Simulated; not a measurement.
The cell is CsCl, h-MgO type; cell and atoms were relaxed with r2SCAN. It is hexagonal, P6_3/mmc (No. 194); a = 5.939 Å, c = 6.954 Å in the conventional setting, 53.10 Å³ an atom. Around Cs lie 5 Cl at 3.43–3.48 Å; around Cl lie 5 Cs at 3.43–3.48 Å.

```cif
data_structure
_symmetry_space_group_name_H-M 'P6_3/mmc'
_symmetry_Int_Tables_number 194
_cell_length_a 5.9386
_cell_length_b 5.9386
_cell_length_c 6.9542
_cell_angle_alpha 90.000
_cell_angle_beta 90.000
_cell_angle_gamma 120.000
_cell_volume 212.40
loop_
_atom_site_label
_atom_site_type_symbol
_atom_site_symmetry_multiplicity
_atom_site_Wyckoff_symbol
_atom_site_fract_x
_atom_site_fract_y
_atom_site_fract_z
_atom_site_occupancy
Cs1 Cs 2 c 0.33333 0.66667 0.25000 1
Cl1 Cl 2 d 0.66667 0.33333 0.25000 1
```

3 runs of a plane-wave code on this cell differ in the functional (and in the settings that go with it). Levels are in eV from each run's valence top; v1 is the last filled band, c1 the first empty one.

Run A, mean stress +0.2 GPa (compression positive):
```
point     v2     v1    c1    c2
    Γ  -0.02   0.00  4.49  6.83
    M  -0.05  -0.03  5.75  6.20
    K  -0.04  -0.04  5.53  5.69
```

Run B, mean stress -1.3 GPa (compression positive):
```
point     v2     v1    c1    c2
    Γ  -0.02   0.00  4.24  6.60
    M  -0.05  -0.04  5.61  5.99
    K  -0.05  -0.05  5.39  5.46
```

Run C, mean stress 0.0 GPa (compression positive):
```
point     v2     v1    c1    c2
    Γ  -0.03   0.00  5.09  7.39
    M  -0.05  -0.04  6.25  6.69
    K  -0.05  -0.05  6.03  6.17
```

Task: Match the runs to LDA, PBE, r2SCAN.

Result: A is PBE, B is LDA, C is r2SCAN. In order of the gap: LDA 4.24, PBE 4.49, r2SCAN 5.09 eV.

(Calculated; spin-unpolarised; the phase may be known or hypothetical.)

Spin-orbit coupling is left out.

Wall-clock times with 4 atoms in the input: LDA single point, 4.9 s; PBE band structure, 14 s; r2SCAN single point, 14 s; PBE relaxation, 18 s; r2SCAN relaxation, 43 s. They ran on 2 threads (processor not recorded). Each time covers all that its run computed. The program was a development build.
